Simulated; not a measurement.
InPF$_{2}$: a layer's gap in an electric field

A free-standing slab of InPF$_{2}$, 4 atoms in a cell of 4.341 × 4.341 Å, 4.32 Å thick (chair type), built from a prototype, its stability not tested in these runs. The program: PBE+D3(BJ), PAW, 420 eV, 9×9×1 mesh. A field x is applied in the vacuum along the normal, atoms held; the gap is the least over mesh and band path.

| x (V/Å) | gap y (eV) |
| --- | --- |
| -0.20 | 1.007 |
| 0.10 | 0.986 |
| 0.20 | 0.977 |
| 0.35 | ? |

Fit y = E0 + c1 x + c2 x² to the other rows, say what c1 and c2 tell, and predict the missing gap.

As many rows as coefficients, so the curve passes through them. y = 0.9940 − 0.07500 x − 0.05000 x². The linear term, -0.075 eV per V/Å, needs a layer whose two sides differ, so that the two edge states have their centres apart along the normal; the quadratic term, 6 meV at the largest field, is too small for rows at 1 meV to fix. At x = 0.35 the fit asked for gives 0.962 eV. The run gave 0.964 eV, so the fit is 0.002 eV too low, small in itself but 5 % of the span of the series.

Semilocal functionals give gaps under the measured ones; changes of the gap mostly carry over better.

Time and hardware: 4 timed runs behind this (PBE+D3(BJ) single point; inputs of 4 atoms) took 20 to 87 s of wall time each, on one thread (processor not recorded). The program was a development build.
